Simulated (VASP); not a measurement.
C3OH6: relaxation of the atoms with PBE+D3(BJ)

C3OH6, in a box:

```xyz
10
Lattice="14.5400 0.0000 0.0000 0.0000 15.0400 0.0000 0.0000 0.0000 15.5400" Properties=species:S:1:pos:R:3 pbc="T T T"
C     7.5716    7.5743    9.0121
C     7.6499    8.0777    7.5917
C     6.7849    7.3205    6.6141
O     8.3442    9.0051    7.2657
H     7.8769    6.5310    9.0506
H     8.2173    8.1648    9.6563
H     6.5463    7.6384    9.3698
H     5.7431    7.3798    6.9211
H     6.8925    7.7368    5.6163
H     7.0734    6.2718    6.6025
```

* Program: VASP 6.6.1
* Task: relaxation of the atoms
* Functional: PBE
* Dispersion: D3(BJ)
* Potentials or basis: VASP PAW PBE potentials, release 64 (C, O, H)
* Cutoff: 400 eV
* k mesh: 1 × 1 × 1
* Occupations: gaussian, width 0.01 eV
* Spin: no spin polarisation
* Atoms held fixed (from 0): [0]
* Further INCAR settings: ALGO = Normal; EDIFF = 1e-07; ISYM = 0; IBRION = 2; EDIFFG = -0.03; NSW = 120

| Property | Result |
| --- | --- |
| Energy gained by relaxing | 4.2 meV/atom |
| Ionic steps | 38 |
| Gap between the frontier levels | 3.93 eV |
| Dispersion energy per atom | -0.016 eV |

The path:
| step | energy change (eV) | largest force (eV/Å) | pressure (GPa) |
| --- | --- | --- | --- |
| 1 | 0.0000 | 1.7517 | 0.02 |
| 2 | 0.5399 | 7.3802 | -0.18 |
| 3 | -0.0248 | 0.4344 | -0.02 |
| 4 | -0.0249 | 0.3671 | -0.02 |
| 5 | -0.0328 | 0.4349 | -0.06 |
| 6 | -0.0350 | 0.2969 | -0.05 |
| 7 | -0.0365 | 0.3228 | -0.06 |
| 8 | -0.0369 | 0.2924 | -0.06 |
| 9 | -0.0381 | 0.2042 | -0.06 |
| 10 | -0.0382 | 0.1942 | -0.06 |
| 11 | -0.0388 | 0.1438 | -0.06 |
| 12 | -0.0388 | 0.1558 | -0.06 |
| 13 | -0.0394 | 0.1154 | -0.06 |
| 14 | -0.0395 | 0.1005 | -0.06 |
| 15 | -0.0399 | 0.1080 | -0.06 |
| 16 | -0.0401 | 0.1260 | -0.06 |
| 17 | -0.0403 | 0.1204 | -0.06 |
| 18 | -0.0406 | 0.1145 | -0.06 |
| 19 | -0.0405 | 0.1622 | -0.06 |
| 20 | -0.0406 | 0.1128 | -0.06 |
| 21 | -0.0408 | 0.1114 | -0.06 |
| 22 | -0.0409 | 0.1211 | -0.06 |
| 23 | -0.0411 | 0.1067 | -0.06 |
| 24 | -0.0414 | 0.0969 | -0.07 |
| 25 | -0.0416 | 0.0785 | -0.07 |
| 26 | -0.0416 | 0.0814 | -0.07 |
| 27 | -0.0417 | 0.0712 | -0.07 |
| 28 | -0.0418 | 0.0763 | -0.07 |
| 29 | -0.0419 | 0.0565 | -0.07 |
| 30 | -0.0421 | 0.0444 | -0.07 |
| 31 | -0.0420 | 0.1237 | -0.06 |
| 32 | -0.0421 | 0.0714 | -0.06 |
| 33 | -0.0422 | 0.0482 | -0.07 |
| 34 | -0.0422 | 0.0532 | -0.07 |
| 35 | -0.0422 | 0.0633 | -0.07 |
| 36 | -0.0422 | 0.0593 | -0.07 |
| 37 | -0.0423 | 0.0363 | -0.07 |
| 38 | -0.0423 | 0.0303 | -0.07 |

Final structure:
```cif
data_structure
_symmetry_space_group_name_H-M 'P 1'
_symmetry_Int_Tables_number 1
_cell_length_a 14.5400
_cell_length_b 15.0400
_cell_length_c 15.5400
_cell_angle_alpha 90.000
_cell_angle_beta 90.000
_cell_angle_gamma 90.000
_cell_volume 3398.33
loop_
_atom_site_label
_atom_site_type_symbol
_atom_site_fract_x
_atom_site_fract_y
_atom_site_fract_z
_atom_site_occupancy
C1 C 0.52074 0.50361 0.57993 1
C2 C 0.52507 0.53607 0.48779 1
C3 C 0.46607 0.48676 0.42322 1
O1 O 0.57374 0.59892 0.46659 1
H1 H 0.54122 0.43317 0.58318 1
H2 H 0.56570 0.54356 0.62123 1
H3 H 0.44947 0.50700 0.60374 1
H4 H 0.39325 0.48968 0.44258 1
H5 H 0.47444 0.51560 0.35891 1
H6 H 0.48494 0.41584 0.42202 1
```

Levels at points of the mesh, in eV from the valence-band top:
```
           k point  band 8  band 9  band 10  band 11  band 12  band 13  band 14  band 15  band 16  band 17
(0.00, 0.00, 0.00)   -4.16   -3.85    -3.54    -2.89     0.00     3.93     4.93     5.74     5.81     5.94
```

It took 55 min on 1 thread of Intel(R) Xeon(R) Platinum 8488C (Sapphire Rapids), with other jobs on the host, peak memory 2 GiB.

Caveat: the cutoff is under 1.25 times the usual one of these potentials, so pressure, stress and relaxed cells hold a basis-set (Pulay) error; the standard files for N, O and F lose accuracy on very short bonds.
